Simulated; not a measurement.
SnSSe as a Janus 1T monolayer, relaxed with r2SCAN. The sheet's in-plane cell has a = 3.754 Å, b = 3.754 Å (γ = 120.0°), and its outermost atoms lie 3.03 Å apart along the normal. Around Sn lie 3 S at 2.60 Å and 3 Se at 2.69 Å; around S lie 3 Sn at 2.60 Å; around Se lie 3 Sn at 2.69 Å.

The axes x, y and z are those of this cell:
```
Sn S Se
1.0
     3.75362    0.00000    0.00000
    -1.87681    3.25073    0.00000
     0.00000    0.00000   29.87648
Sn S Se
1 1 1
Direct
  0.00000 0.00000 0.30294
  0.33333 0.66667 0.35117
  0.66667 0.33333 0.24961
```
The sheet repeats along a and b alone.

Unstrained: The PBE gap is indirect, 1.038 eV (Γ–M (0.08 of the way from Γ) to M), below the direct gap of 1.437 eV at M. r2SCAN gives an indirect gap of 1.337 eV, from Γ–M (0.08 of the way from Γ) to M; the least direct gap is 1.744 eV at M. Meshes: PBE 12×12×1, r2SCAN 12×12×1. Strains are changes of length per length, and xy shears are angles. After each strain the atoms were relaxed again with r2SCAN within the symmetry that the strain leaves, so tilts or polar shifts that break it weren't tested; points keep the names that they have in the unstrained zone. All values are calculated for a non-magnetic cell, which may be hypothetical.

Q: Apply xy shear, engineering strain (angle) -4.0 %. How far does the gap move, against the unstrained cell?

A: PBE: the gap goes from 1.038 to 0.770 eV (-0.268 eV); the edges go from Γ–M (0.08) → M to Γ → M. r2SCAN: the gap goes from 1.337 to 1.055 eV (-0.282 eV); the edges go from Γ–M (0.08) → M to Γ → M. The r2SCAN energy rises by 5.6 meV an atom.

Q: Apply in-plane biaxial +0.5 %. How far does the gap move, against the unstrained cell?

A: PBE: the gap goes from 1.038 to 1.066 eV (+0.028 eV); the edges go from Γ–M (0.08) → M to Γ–M (0.12) → M. r2SCAN: the gap goes from 1.337 to 1.365 eV (+0.028 eV); the edges go from Γ–M (0.08) → M to Γ–M (0.12) → M. The r2SCAN energy rises by 0.6 meV an atom.

Q: Apply in-plane biaxial -2.0 %. How far does the gap move, against the unstrained cell?

A: PBE: the gap goes from 1.038 to 0.904 eV (-0.134 eV); the edges go from Γ–M (0.08) → M to Γ → M. r2SCAN: the gap goes from 1.337 to 1.204 eV (-0.133 eV); the edges go from Γ–M (0.08) → M to Γ → M. The r2SCAN energy rises by 9.8 meV an atom.

No spin-orbit coupling is included; it can move band edges with weight on the heavy atoms by tenths of an eV.

Where an edge lies off the special points, it is a point of the mesh or the k point where a search put PBE's edge or least direct gap, reused for the other functionals, whose own edges may lie a little apart.

For some runs the program warns that the potential is rough where the density is thin, which bears on empty states near the vacuum.

Wall times with 3 atoms in the input: PBE single point (4 runs), 16 to 47 s each; r2SCAN single point (4 runs), 35 s to 2.1 min each. They ran on 4 threads of AMD EPYC (Zen 3). Launch command: `dft run input.yaml --threads 4 --pin off --max-ram 5529MiB --backend cpu --events-out ev --progress --plain --runs-dir out`. Each time covers all that its run computed. The hosts were shared, and the program was a development build.
